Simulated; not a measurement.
# CuS (zincblende): a single-point run

Wanted: a converged single-point run for CuS (zincblende), and a check of what comes out. The structure is shown as the input types it.

Method: DFT PBE, scalar-relativistic, plane waves, PAW.

2 further runs of the same task are left out: 1 that didn't finish, 1 set aside as unsound or not needed. Runs told in other sessions of the task aren't counted.

**1. The starting structure**

The structure is cubic, space group F-43m (No. 216). Conventional cell: a = 5.211 Å, b = 5.211 Å, c = 5.211 Å, α = 90.00°, β = 90.00°, γ = 90.00°. Cu (site symmetry -43m) has 4 S at 2.26 Å in its first shell of neighbours. S (site symmetry -43m) has 4 Cu at 2.26 Å in its first shell of neighbours.

Coordinates:

```cif
data_structure
_symmetry_space_group_name_H-M 'F-43m'
_symmetry_Int_Tables_number 216
_cell_length_a 5.2107
_cell_length_b 5.2107
_cell_length_c 5.2107
_cell_angle_alpha 90.000
_cell_angle_beta 90.000
_cell_angle_gamma 90.000
_cell_volume 141.48
loop_
_atom_site_label
_atom_site_type_symbol
_atom_site_symmetry_multiplicity
_atom_site_Wyckoff_symbol
_atom_site_fract_x
_atom_site_fract_y
_atom_site_fract_z
_atom_site_occupancy
Cu1 Cu 4 a 0.00000 0.00000 0.00000 1
S1 S 4 d 0.25000 0.25000 0.75000 1
```

**2. The calculation**

input.yaml reads:

```yaml
crystal:
  lattice:
    - [0.0, 2.605361198, 2.605361198]
    - [2.605361198, 0.0, 2.605361198]
    - [2.605361198, 2.605361198, 0.0]
  atoms:
    - { symbol: Cu, position: [0.0, 0.0, 0.0], spin: 1.0 }
    - { symbol: S, position: [0.25, 0.25, 0.25] }
basis:
  ecutwfc: 420
  ecutrho_ratio: 4
kpoints:
  mp_grid: { grid: [10, 10, 10] }
hamiltonian:
  xc: pbe
scf:
  occupations: { method: gaussian, width: 0.05 }
  max_iter: 75
output:
  forces: true
  stress: true
magnetization:
  spin_polarized: true
  initial_magnetization: 1
```

The run is started by

```bash
> dft run input.yaml --threads 2 --pin off --max-ram 2662MiB --backend cpu --events-out ev --progress --plain --runs-dir out
```

Q: Will this input give a usable result? If not, why, and what should change?

The program finished normally, with warnings (seeded moment not kept). Its log warns: «the starting moments were not kept: the SCF closed with an absolute magnetisation of 5.6e-7 μB, where they sum to 1 μB in size (1 site). That is at most 0.1 of that sum ...»

In the input, magnetization.initial_magnetization is 1. A typed moment is only a start; here the run ends at the energy of the run without it (within 1 meV an atom), so the result stands.

No remedy is needed.

Time and hardware: of two timed runs behind this (inputs of 2 atoms), the shorter took 4.3 s of wall time and the longer 4.4 s, on 2 threads of Arm Neoverse V2. Among them: PBE single point, 4.4 s. The hosts were shared, and the program was a development build.
